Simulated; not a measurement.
The system is RhO2.

```xyz
3
Lattice="0.0000 2.3968 2.3968 2.3968 0.0000 2.3968 2.3968 2.3968 0.0000" Properties=species:S:1:pos:R:3 pbc="T T T"
Rh    0.0000    0.0000    0.0000
O     1.1984    1.1984    1.1984
O     3.5951    3.5951    3.5951
```

The cell comes from a database or a generator and needn't be the stable form of this composition.

```yaml
Program: an electronic-structure code
Task: relaxation of cell and atoms
Functional: BLYP
Potentials_or_basis: built-in PAW
Cutoff: "420 eV (not typed: the program's choice for these potentials)"
k_mesh: 10 × 10 × 10
Occupations: fermi-dirac, width 0.05 eV
Spin: no spin polarisation
```

At the start: volume 9.18 Å³/atom.

Where does the relaxation end?

It ends after 8 steps and the volume is 10.27 Å³/atom (+11.9 %); space group Fm-3m (No. 225, to 0.05 Å).

Step by step:
| step | energy change (eV) | largest force (eV/Å) | volume (Å³) |
| --- | --- | --- | --- |
| 1 | 0.0000 | 0.0000 | 27.54 |
| 2 | -0.2635 | 0.0000 | 30.00 |
| 3 | -0.2695 | 0.0000 | 30.51 |
| 4 | -0.2691 | 0.0000 | 30.60 |
| 5 | -0.3055 | 0.0000 | 30.60 |
| 6 | -0.3052 | 0.0000 | 30.80 |
| 7 | -0.3051 | 0.0000 | 30.82 |
| 8 | -0.3068 | 0.0000 | 30.82 |

Final structure:
```xyz
3
Lattice="0.0000 2.4886 2.4886 2.4886 0.0000 2.4886 2.4886 2.4886 0.0000" Properties=species:S:1:pos:R:3 pbc="T T T"
Rh    0.0000    0.0000    0.0000
O     1.2443    1.2443    1.2443
O     3.7328    3.7328    3.7328
```

Caveat: the plane-wave basis is chosen anew once the cell has moved, so the energies of steps on either side of that aren't comparable; the pressure holds a Pulay correction of +1.1 GPa for the finite cutoff; an odd number of electrons without spin polarisation forces a metal; a magnetic or distorted state may lie lower; the PAW data sets come from PBE, with cores solved anew for the run's functional, which leaves a small shift of forces and pressure.

Cost: the BLYP cell relaxation behind this (3 atoms in its input) took 5.9 s of wall time on 2 threads of Arm Neoverse V2, with a peak memory of 0.31 GiB. The command was `dft run input.yaml --threads 2 --pin off --max-ram 5632MiB --backend cpu --events-out ev --progress --plain --runs-dir out`. The host was shared, so the time is rough. The program was a development build.
